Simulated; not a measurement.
Theory: DFT PBE, scalar-relativistic, plane waves, PAW. All cells share a 420 eV cutoff and Γ-centred k meshes spaced about 0.3 Å⁻¹ or finer (0.25 for metals, 2π included). No spin polarisation.

Relaxed structures of ZnGe2N4, with energies over the first row. Coordination counts N atoms around Ge and Zn (those within 1.25 times the shortest such distance or 1.15 times the sum of covalent radii, 1.27 where that leaves under three; a plus sign parts nearer from farther groups).

```tsv
#	form	sites	V (Å³/atom)	coordination	ΔE (meV/atom)
1	Imm2	Zn 2a; Ge 4d; N 4d, 4c	11.6	Zn 2+2, Ge 5	0
2	I-42m	Zn 2b; Ge 4d; N 8i	13.3	Zn 4, Ge 4	36
3	I-4	Zn 2a; Ge 2d, 2b; N 8g	13.6	Zn 4, Ge 4	48
4	P-42m	Zn 1a; Ge 2f; N 4n	13.0	Zn 4, Ge 4	51
5	spinel type, Fd-3m	Zn 8a; Ge 16d; N 32e	10.7	Zn 4, Ge 6	54
```

A further structure, relaxed alike:

```
CELL_PARAMETERS angstrom
8.22296 0.00000 0.00000
0.00000 3.10458 0.00000
-4.04545 0.00000 7.38771
ATOMIC_POSITIONS crystal
Zn 0.59843 0.75000 0.82981
Zn 0.40157 0.25000 0.17020
Ge 0.23894 0.75000 0.41968
Ge 0.83379 0.25000 0.23282
Ge 0.76106 0.25000 0.58032
Ge 0.16621 0.75000 0.76718
N 0.32827 0.75000 0.67024
N 0.68707 0.25000 0.98580
N 0.31136 0.25000 0.35279
N 0.97788 0.75000 0.30877
N 0.67173 0.25000 0.32976
N 0.31293 0.75000 0.01420
N 0.68864 0.75000 0.64721
N 0.02212 0.25000 0.69123
```

Question: Where does it fall in the ranking, and at what energy?

Answer: It falls between rows 1 and 2, 19 meV/atom above row 1, with space group P2_1/m (No. 11) and 13.5 Å³/atom. Counting N atoms around Ge and Zn, this cell has Zn 4, Ge 4 and row 1 has Zn 2+2, Ge 5. Row 1 holds N–N pairs (shortest 1.30 Å); in this cell the shortest N–N distance is 2.96 Å. Around Zn lie 4 N at 1.94–2.00 Å; Ge on its first site is surrounded by 4 N at 1.85–1.89 Å; Ge on its second site has 4 N at 1.84–1.87 Å; around N on its first site lie 2 Ge at 1.87 Å and 1 Zn at 1.97 Å; 3 more sites not described.

Even the lowest cell shown lies +0.44 eV/atom against the elements' standard structures at this level. The k mesh leaves some 4 meV/atom of noise in the energy of each metallic cell. With atoms moved at random, row 1 (by 153 meV/atom) fell into a lower structure and row 2 came back. Row 3, row 4, row 5 and the further cell had no clear such test and can be saddle points. Some structure types and database cells were kept out of the candidates from the start, so a known form may be missing.

Wall times, where recorded: PBE cell relaxation (6 runs, 7 to 14 atoms), 30 s to 3.8 min each on one thread; PBE phonon run, 9.8 min on 3 threads. They ran on Intel Xeon 6975P-C (Granite Rapids). Launch command of the longest: `dft run input.yaml --threads 3 --pin off --max-ram 7680MiB --backend cpu --events-out ev --progress --plain --runs-dir out`. The times give a sense of scale, and aren't a controlled comparison. The hosts were shared, so the times are rough. The program was a development build.
